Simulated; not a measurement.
**Structure optimisation: platinum, diamond**

Method: DFT, PBE, plane waves (420 eV) with PAW, scalar-relativistic.

k-point mesh 10×10×10, Fermi-Dirac smearing 0.05 eV, starting moments 1.00 ×2 μB. Cell and atoms relax.

Starting structure:

```
Pt
1.0
     0.00000    2.73141    2.73141
     2.73141    0.00000    2.73141
     2.73141    2.73141    0.00000
Pt
2
Direct
  0.12500 0.12500 0.12500
  0.87500 0.87500 0.87500
```

Task: What cell does the relaxation end in?

Result: Fd-3m with a = 5.775 Å; 24.07 Å³ per atom against 20.38 at the start (18.1 %).

Task: How much energy does the relaxation gain?

Result: 291.6 meV per atom.

Task: Which magnetic state does it end in?

Result: non-magnetic.

Timing: a run of the PBE relaxation behind this (2 atoms in its input) took 28 s of wall time on 2 threads of Arm Neoverse V1, with a peak memory of 0.35 GiB. The host was shared, so the time is rough. The program was a development build.
